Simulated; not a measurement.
## How an unstable Ti2B3 structure lowers its energy

Theory: DFT PBE, scalar-relativistic, plane waves, PAW. All cells share a 420 eV cutoff and Γ-centred k meshes spaced at most 0.3 Å⁻¹ (0.19 for metals, 2π included).

The start was the A-type sesquioxide type (P-3m1, No. 164), relaxed within its symmetry. A cell of 5 atoms (1 times the primitive one) was then disturbed at random, relaxed without symmetry and relaxed once more on a fine mesh. For metals, differences of a few meV/atom aren't resolved.

Before:

Space group P-3m1 (No. 164). a = 3.690 Å, b = 3.690 Å, c = 4.565 Å, α = 90.00°, β = 90.00°, γ = 120.00°
| atom | site | symmetry | x | y | z |
| --- | --- | --- | --- | --- | --- |
| Ti | 2d | 3m. | 0.3333 | 0.6667 | 0.2527 |
| B | 1a | -3m. | 0.0000 | 0.0000 | 0.0000 |
| B | 2d | 3m. | 0.3333 | 0.6667 | 0.7476 |

After:

Space group C2/m (No. 12). a = 5.279 Å, b = 4.413 Å, c = 4.664 Å, α = 90.00°, β = 96.81°, γ = 90.00°
```tsv
atom	site	symmetry	x	y	z
Ti	4i	m	0.3199	0.0000	0.7426
B	2a	2/m	0.0000	0.0000	0.0000
B	4i	m	0.2342	0.0000	0.2573
```

Problem. Is this a distortion of the same structure or a reconstruction, and what lowers the energy?

Solution. A distortion: the Ti–B network is kept, and P-3m1 (No. 164) becomes C2/m (No. 12). Each Ti has on average 10 Ti contacts in place of 12, shorter on average (3.41 → 3.29 Å); B–B bonds form, at 1.62 Å.

Problem. What does it gain?

Solution. 387 meV/atom, with the volume going from 10.76 to 10.79 Å³/atom. Against the elements the energy goes from 0.10 to -0.29 eV/atom.

Cost: 4 runs of about 8.4 core-minutes in all, on Intel Xeon Platinum 8259CL (Skylake/Cascade Lake) (shared hosts).